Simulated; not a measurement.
## Charge transition levels of an In vacancy in bixbyite In2O3 (first site at 0.534, 0.500, 0.250 in fractions of the cell)

Supercell of 79 atoms (a = 10.161 Å, b = 10.161 Å, c = 10.161 Å, α = 90.00°, β = 90.00°, γ = 90.00°), the single k point (¼, ¼, ¼) without its symmetry partners, the program with PAW and plane waves, without spin–orbit coupling. Each charge state was relaxed with PBEsol; other functionals are single points on PBEsol atoms; where several starts ran, each row takes the lowest. The valence top and gap of the host come from its small cell on a dense mesh, with the band extrema sought between the mesh points, lined up by the mean potential. Energies hold the monopole and alignment terms (assumed dielectric constant 9) and put the Fermi level at the host's valence top.

PBEsol (host gap 1.04 eV):

```
charge  energy less that of q = 0 (eV)  moment (μB)  nearest atoms to the placed atom or the middle of the vacant sites (Å)
    0*                           0.000          3.0                          O 2.19, O 2.20, O 2.39, O 2.40, O 2.46, O 2.46
   −2*                           1.078          1.0                          O 2.23, O 2.23, O 2.43, O 2.43, O 2.47, O 2.50
    −3                           2.327  0 (no spin)                          O 2.25, O 2.25, O 2.44, O 2.44, O 2.54, O 2.54
```

(1) Where do the PBEsol transition levels lie? A level (q/q′) is [E(q′) − E(q)]/(q − q′).

HSE06 (host gap 2.59 eV):

```
charge  energy less that of q = 0 (eV)         moment (μB)  nearest atoms to the placed atom or the middle of the vacant sites (Å)
     0                           0.000  1.0 (absolute 3.4)                          O 2.18, O 2.20, O 2.39, O 2.40, O 2.46, O 2.48
    −3                           4.292         0 (no spin)                          O 2.25, O 2.25, O 2.44, O 2.44, O 2.54, O 2.54
```

(2) Where do the HSE06 transition levels lie? A level (q/q′) is [E(q′) − E(q)]/(q − q′).

* the charge sits partly or wholly in a band of the host, so this cell can't place a level with this state, and a match or miss with it says little.

A level within a few tenths of an eV of an edge may be shallow, or near the edge only because that functional's gap is too small. A cell of this size at one k point can't place a shallow carrier.

Semilocal functionals tend to spread a hole or an electron that a hybrid traps, and a hybrid on PBEsol atoms lacks the distortion that traps it.

The alignment term reaches 0.68 eV here, and the levels are uncertain by a good part of that.

By PBEsol the host's top filled band at this k point lies 0.03 eV below the valence top and its lowest empty band 1.07 eV above the conduction edge. A charge in those bands shifts the levels by as much, and the point-charge term doesn't apply to it.

A level outside the gap means that one of its two charge states isn't stable for a Fermi level in the gap, in this cell.

Answers

(1) Among the charges computed, from the valence top: (0/−2) at 0.54 eV (with a starred state), across charges that are missing here (it is a level only if those are never the lowest); (−2/−3) at 1.25 eV (with a starred state), above the gap.

(2) Among the charges computed, from the valence top: (0/−3) at 1.43 eV, across charges that are missing here (it is a level only if those are never the lowest).

Removing indium, which is trivalent in this oxide, leaves three holes in the O 2p states around the vacant site, so the defect is a triple acceptor. In HSE06 the neutral and triply negative states cross near mid-gap, at 1.43 eV. This value is the mean of the three successive electron-capture levels and says nothing of their spacing. Of these two states, the filled one is lower for a Fermi level near the conduction edge, as expected of a cation vacancy that compensates donors in n-type In2O3.

The neutral state's absolute moment of 3.4 μB against a net 1.0 suggests three hole spins, one opposed to the other two, probably on different oxygen atoms. Filling the holes moves the listed oxygen neighbours outward, the shortest distance growing from 2.18 to 2.25 Å. The more negative oxygens repel one another across the empty site and are drawn towards their remaining indium neighbours. Without formation energies, it remains open whether such vacancies are abundant enough to limit the electron density.

Wall time of the runs, where recorded: PBEsol single point (4 runs), 2.1 to 18 s each on 7 to 8 threads, plus one NVIDIA GB300 GPU for 3 of the runs; PBEsol relaxation (3 runs, 79 atoms), 7.5 to 16 s each on one NVIDIA GB300 GPU, with 8 threads; HSE06 single point (6 runs), 3.9 s to 9.6 min each on 7 to 8 threads, plus one NVIDIA GB300 GPU for 5 of the runs. They ran on 7 to 8 threads of Arm Neoverse V2, plus one NVIDIA GB300 GPU for 11 of the runs. This isn't a like-for-like benchmark. The machines were shared with other jobs. The program was a development build.
